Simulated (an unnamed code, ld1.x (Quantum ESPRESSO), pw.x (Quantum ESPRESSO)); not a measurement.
## Equation-of-state test of one ultrasoft potential (aluminium (Al))

ld1.x (Quantum ESPRESSO) 7.5 input, shortened:

```
&input
   title='Al', zed=13., rel=1, dft='PBE', iswitch=3,
   config='[Ne] 3s1.5 3p1.5 3d-2'
 /
 &inputp
   pseudotype=3, tm=.true., lloc=-1, rcloc=1.65,
   nlcc=.false.,
   which_augfun='PSQ', rmatch_augfun_nc=.true.
 /
6
3S  1  0   1.50   0.00  1.50  1.95  0.0
3S  1  0   0.00   0.25  1.50  1.95  0.0
3P  2  1   1.50   0.00  1.90  2.35  0.0
3P  2  1   0.00   0.15  1.90  2.35  0.0
3D  3  2  -2.00   0.35  2.65  2.85  0.0
3D  3  2  -2.00   0.90  2.65  2.85  0.0
 &test
   configts(1)='3s1.5 3p1.5'
 /
```

Crystal test: fcc Al in pw.x 7.5, no spin, 14³ k-points, Fermi–Dirac smearing 0.01 Ry, cutoffs 40/320 Ry. The reference is all-electron LAPW (unnamed code) with the same functional, mesh and smearing; V0 and B0 come from Birch–Murnaghan fits to the pressures at five volumes. Errors are pseudo minus all-electron; Δ is the rms difference of the E(V) curves that follow from these fits, minima aligned, over ±6 % about the mean V0. Mesh and smearing are coarse, so the numbers serve the comparison and aren't converged zero-temperature values; the lattice is a test structure that the element need not adopt.

```
V (Å³/atom)  P all-electron (GPa)  P pseudo (GPa)
     15.701                  4.22            5.95
     16.114                  1.87            3.44
     16.527                 -0.17            1.25
     16.940                 -1.94           -0.64
     17.353                 -3.46           -2.27
```

All-electron: a0 = 4.040 Å (V0 = 16.49 Å³/atom), B0 = 76.6 GPa.

Pseudopotential: mean pressure error (GPa): +1.44; a0 (Å): 4.065; a0 error (%): +0.61; B0 error (%): -2.0; Δ (meV/atom): 5.1. The largest radius (2.85 bohr) exceeds half the bond length (2.70 bohr), so the spheres overlap, which is one possible source of error among others. This is a poor potential for the solid.

**Question.** At the middle volume, how do free energy and pressure move when the wave cutoff is lowered (ecutrho held at 320 Ry)?

**Answer.**

| cutoff (Ry) | shift of F (meV/atom) | shift of P (GPa) |
| --- | --- | --- |
| 18 | +2.9 | -0.04 |
| 24 | +0.9 | +0.01 |
| 32 | +0.6 | +0.00 |

The run at the middle volume (104 k-points, 5 iterations) took about 4.2 s on one core of a shared host (Neoverse-V2, 96 threads, 742 GiB, load 19).
